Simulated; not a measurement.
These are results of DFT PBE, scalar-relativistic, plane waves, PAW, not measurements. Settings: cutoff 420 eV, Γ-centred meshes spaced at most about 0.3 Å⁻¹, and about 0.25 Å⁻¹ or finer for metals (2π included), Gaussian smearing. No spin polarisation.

All energies are static (0 K, no zero-point motion).

Two forms of Al2Pt were relaxed alike.

A.

```
CELL_PARAMETERS angstrom
4.15886 0.00000 0.00000
0.00000 4.05847 2.87057
0.00000 -4.05847 2.87057
ATOMIC_POSITIONS crystal
Al 0.00000 0.59760 0.59760
Al 0.00000 0.36350 0.03361
Al 0.00000 0.03361 0.36350
Al 0.50000 0.92342 0.92342
Pt 0.50000 0.35027 0.73198
Pt 0.50000 0.73198 0.35027
```

B.

```
CELL_PARAMETERS angstrom
0.00000 2.97311 2.97311
2.97311 0.00000 2.97311
2.97311 2.97311 0.00000
ATOMIC_POSITIONS crystal
Al 0.25000 0.25000 0.25000
Al 0.75000 0.75000 0.75000
Pt 0.00000 0.00000 0.00000
```

**Question.** Which is lower in energy, and by how much?

**Answer.** B is lower, by 262 meV/atom. A has space group Amm2 (No. 38), 16.2 Å³/atom and no gap on its mesh; B has the fluorite type, space group Fm-3m (No. 225), 17.5 Å³/atom and no gap. Counting all near atoms (those within 1.25 times the shortest distance at each site; a plus sign parts nearer from farther groups; a slash parts the counts of unlike sites), A has Al 10/11, Pt 11 and B has Al 4+6, Pt 8. The lower one is the more open, so pressure narrows the difference. In A, around Al on a site of symmetry mm2 lie 4 Pt at 2.61 Å and 6 Al at 2.65–2.80 Å; Al on a site of symmetry m is surrounded by 2 Pt at 2.55 Å, 5 Al at 2.65–2.93 Å, 2 Pt at 2.87 Å and 2 Al at 3.19 Å; Pt is surrounded by 6 Al at 2.55–2.69 Å, 2 Al at 2.87 Å and 3 Pt at 3.03–3.10 Å; 1 more site not described. In B, around Al lie 4 Pt at 2.57 Å and 6 Al at 2.97 Å; around Pt lie 8 Al at 2.57 Å. Origin: A, invented, then shaken at random and relaxed again; B, reached from a cell as deposited in COD, among other starts.

Spin–orbit coupling, which can matter for Pt, is left out. Cells relaxed within their symmetry can be saddle points.
